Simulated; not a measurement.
The calculation used an electronic-structure code, DFT PBE, scalar-relativistic, plane waves, PAW. All cells share a 420 eV cutoff and Γ-centred k meshes spaced at most about 0.3 Å⁻¹ (about 0.25 or finer for metals, 2π included). Spin is collinear in cells that carry moments; the others ran without spin or lost their moments.

Each guess is relaxed in cell and atoms at zero pressure, on a coarse mesh first where it starts far from rest and then on a converged one. The steps can't lower the symmetry of the start, but it can rise. Energies are static (0 K, no zero-point motion).

Two unrelaxed guesses for Cd₃NiO:

A. (collinear spin from parallel moments)

```cif
data_structure
_symmetry_space_group_name_H-M 'R-3m:H'
_symmetry_Int_Tables_number 166
_cell_length_a 4.4642
_cell_length_b 4.4642
_cell_length_c 15.5483
_cell_angle_alpha 90.000
_cell_angle_beta 90.000
_cell_angle_gamma 120.000
_cell_volume 268.34
loop_
_atom_site_label
_atom_site_type_symbol
_atom_site_symmetry_multiplicity
_atom_site_Wyckoff_symbol
_atom_site_fract_x
_atom_site_fract_y
_atom_site_fract_z
_atom_site_occupancy
Cd1 Cd 9 d 0.83333 0.66667 0.16667 1
Ni1 Ni 3 b 0.33333 0.66667 0.16667 1
O1 O 3 a 0.00000 0.00000 0.00000 1
```

B. (collinear spin from parallel moments)

```cif
data_structure
_symmetry_space_group_name_H-M 'P6/mmm'
_symmetry_Int_Tables_number 191
_cell_length_a 4.4581
_cell_length_b 4.4581
_cell_length_c 6.3869
_cell_angle_alpha 90.000
_cell_angle_beta 90.000
_cell_angle_gamma 120.000
_cell_volume 109.93
loop_
_atom_site_label
_atom_site_type_symbol
_atom_site_symmetry_multiplicity
_atom_site_Wyckoff_symbol
_atom_site_fract_x
_atom_site_fract_y
_atom_site_fract_z
_atom_site_occupancy
Cd1 Cd 3 g 0.50000 0.00000 0.50000 1
Ni1 Ni 1 b 0.00000 0.00000 0.50000 1
O1 O 1 a 0.00000 0.00000 0.00000 1
```

Question: Which guess leads to the lower structure, and by how much?

Answer: B ends lower, by 273 meV/atom. A: R-3m at 17.9 Å³/atom → Pm-3m (antiperovskite type) at 18.3 Å³/atom; B: P6/mmm at 22.0 Å³/atom → P6/mmm at 20.4 Å³/atom. Counting Cd or Ni atoms around O (for each partner element, those within 1.25 times its shortest distance or 1.15 times the sum of covalent radii, where it is the nearest in units of that sum or under 1.3), the end of A has O 6 and the end of B has O 2. End of A. Conventional cell: a = 4.510 Å. Cd is surrounded by 2 O at 2.26 Å, 4 Ni at 3.19 Å and 8 Cd at 3.19 Å; Ni has 12 Cd at 3.19 Å; around O lie 6 Cd at 2.26 Å. End of B. Conventional cell: a = 5.832 Å, c = 3.462 Å. Around Cd lie 4 Cd at 2.92 Å, 2 Ni at 2.92 Å, 4 O at 3.39 Å and 2 Cd at 3.46 Å; around Ni lie 2 O at 1.73 Å and 6 Cd at 2.92 Å; O has 2 Ni at 1.73 Å and 12 Cd at 3.39 Å.

Ends held by symmetry can be saddle points. No Hubbard U is applied to the 3d shell of Ni. The magnetic state reached may not be the lowest. Some structure types and database cells were kept out of the candidates from the start, so a known form may be missing.
